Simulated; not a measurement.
# Silver, fcc under LDA: testing the Gaussian smearing

Aim: find which Gaussian smearing width is enough for energy and pressure. The geometry was relaxed under LDA beforehand and stays fixed; 7 values are run, from 0.01 to 1.0 eV. Wanted are the values from which on the energy stays within 10 and 1 meV/atom, and the pressure within 0.5 GPa, of the narrowest run. Within the series other settings stay, but some runs also write fields, which adds to their time. Spin polarisation is left out.

Method: DFT LDA, plane waves with PAW, scalar-relativistic.

## Step 1: Starting point

It takes space group Fm-3m (No. 225, cubic). Conventional cell: a = 3.999 Å, b = 3.999 Å, c = 3.999 Å, α = 90.00°, β = 90.00°, γ = 90.00°. Ag (site symmetry m-3m) is surrounded by 12 Ag at 2.83 Å.

As a file:

```xyz
1
Lattice="0.0000 1.9997 1.9997 1.9997 0.0000 1.9997 1.9997 1.9997 0.0000" Properties=species:S:1:pos:R:3 pbc="T T T"
Ag    0.0000    0.0000    0.0000
```

## Step 2: With a width of 0.01 eV

The run at 0.01 eV.

input.yaml

```yaml
crystal:
  lattice:
    - [0.0, 1.9996579419, 1.9996579419]
    - [1.9996579419, 0.0, 1.9996579419]
    - [1.9996579419, 1.9996579419, 0.0]
  atoms:
    - { symbol: Ag, position: [0.0, 0.0, 0.0] }
hamiltonian:
  xc: lda
  pseudopotentials:
    kind: paw
    paw:
      Ag: "pseudopotentials/Ag.paw"
basis:
  ecutwfc: 420
  fft_grid_basis: typed
kpoints:
  mp_grid: { grid: [13, 13, 13], shift: [0, 0, 0] }
magnetization:
  spin_polarized: false
scf:
  occupations: { method: gaussian, width: 0.01 }
  lower_state_search: "off"
output:
  stress: true
  write_density: true
  write_potential: true
  elf: true
  volumetric_format: npy
```

Launch:

```bash
$ dft run input.yaml --threads 2 --pin off --max-ram 5120MiB --backend cpu --events-out ev --progress --plain --runs-dir out
```

## Step 3: With a width of 0.03 eV

The run at 0.03 eV.

input.yaml: that of step 2 with these lines changed.

```diff
@@ -21,3 +21,3 @@
 scf:
-  occupations: { method: gaussian, width: 0.01 }
+  occupations: { method: gaussian, width: 0.03 }
   lower_state_search: "off"
@@ -25,5 +25 @@
   stress: true
-  write_density: true
-  write_potential: true
-  elf: true
-  volumetric_format: npy
```

## Step 4: With a width of 0.1 eV

The run at 0.1 eV.

input.yaml: that of step 3 with these lines changed.

```diff
@@ -21,3 +21,3 @@
 scf:
-  occupations: { method: gaussian, width: 0.03 }
+  occupations: { method: gaussian, width: 0.1 }
   lower_state_search: "off"
```

## Step 5: With a width of 0.2 eV

The run at 0.2 eV.

input.yaml: that of step 4 with these lines changed.

```diff
@@ -21,3 +21,3 @@
 scf:
-  occupations: { method: gaussian, width: 0.1 }
+  occupations: { method: gaussian, width: 0.2 }
   lower_state_search: "off"
```

## Step 6: With a width of 0.3 eV

The run at 0.3 eV.

input.yaml: that of step 5 with these lines changed.

```diff
@@ -21,3 +21,3 @@
 scf:
-  occupations: { method: gaussian, width: 0.2 }
+  occupations: { method: gaussian, width: 0.3 }
   lower_state_search: "off"
@@ -25 +25,5 @@
   stress: true
+  write_density: true
+  write_potential: true
+  elf: true
+  volumetric_format: npy
```

## Step 7: With a width of 0.6 eV

The run at 0.6 eV.

input.yaml: that of step 6 with these lines changed.

```diff
@@ -21,3 +21,3 @@
 scf:
-  occupations: { method: gaussian, width: 0.3 }
+  occupations: { method: gaussian, width: 0.6 }
   lower_state_search: "off"
```

## Step 8: With a width of 1.0 eV

The run at 1.0 eV.

input.yaml: that of step 7 with these lines changed.

```diff
@@ -21,3 +21,3 @@
 scf:
-  occupations: { method: gaussian, width: 0.6 }
+  occupations: { method: gaussian, width: 1.0 }
   lower_state_search: "off"
@@ -25,5 +25 @@
   stress: true
-  write_density: true
-  write_potential: true
-  elf: true
-  volumetric_format: npy
```

(Steps that only read results are left out.)

Q: Predict the outcome of this session.

The runs gave:

| quantity | value |
| --- | --- |
| E(σ → 0) stays within 10 meV/atom of 0.01 eV | up to 1.0 eV |
| E(σ → 0) stays within 1 meV/atom | up to 1.0 eV |
| pressure stays within 0.5 GPa | up to 0.6 eV |
| pressure at 0.01 eV | -0.09 GPa |
| energy of a separate run on a finer mesh (22×22×22) | -1.3 meV/atom from 0.01 eV |

**Reading.** The far end, 1.0 eV, lies -0.4 meV/atom and +0.6 GPa from the yardstick. The free energy F moves by -62.9 meV/atom over the range, and the estimate for σ → 0 by -0.4. In theory F falls as the square of the width under this scheme, but here the ratio is not steady: the mesh at narrow widths, or a density of states that varies over the wide ones, can both cause that. The mesh (13×13×13) is fixed, so the narrowest widths carry a k-point error of their own. The yardstick itself is unsettled by 1.3 meV/atom against the finer mesh, so the thresholds above hold only within this series, and wider smearing, which averages over more states, can land nearer the fine-mesh value than the narrowest does. The cell taken over is 6 % smaller than the measured one (17.06 Å³/atom, COD).

Run times: 8 timed runs behind this took 0.6 to 2.1 s of wall time each (median 0.68 s), on 2 threads of Intel Xeon 6975P-C (Granite Rapids). The hosts were shared with other jobs. The program was a development build.
